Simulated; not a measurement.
## AlSi2N: rattling a relaxed structure

The structure comes from a proposed guess, relaxed at this level; another structure or a mixture of phases may lie lower.

Computed with an electronic-structure code, DFT PBE, scalar-relativistic, plane waves, PAW. Plane waves to 420 eV, a k mesh through Γ of 12×12×6 on the computed 4-atom cell and Gaussian smearing (0.10 eV); no spin polarisation.

The cell below (4 atoms, space group P3m1 (No. 156)) is relaxed within its symmetry.

```
Al Si N
1.0
     3.49386    0.00000    0.00000
    -1.74693    3.02577    0.00000
     0.00000    0.00000    5.83102
Al Si N
1 2 1
Direct
  0.33333 0.66667 0.95101
  0.66667 0.33333 0.55344
  0.33333 0.66667 0.37868
  0.66667 0.33333 0.86687
```

For the test a repeat of it with 8 atoms (edges 3.49, 5.83, 6.05 Å) was strained at random (σ = 1.5 % a component), the atoms were moved at random (σ = 0.15 Å), and all was relaxed again on a coarse 6×4×4 mesh (in the run’s order of axes) with 0.20 eV smearing, with no symmetry imposed.

Problem. What happens?

Solution. It returns, within 1 meV/atom of the unmoved cell on that mesh and with the same symmetry when read at 0.1 Å (Cm at 0.01 Å, so small strains and shifts remain). So it is stable against the distortions that fit this cell and that this random move excites. Modes that don't fit the cell aren't tested.

Wall time of the runs, where recorded: PBE single point (8 atoms), 17 s; PBE cell relaxation (2 runs, 4 to 8 atoms), 66 s to 3.6 min each. They ran on one thread of Intel Xeon at 2.5 GHz (Skylake/Cascade Lake). This isn't a like-for-like benchmark. The hosts were shared, so the times are rough. The program was a development build.
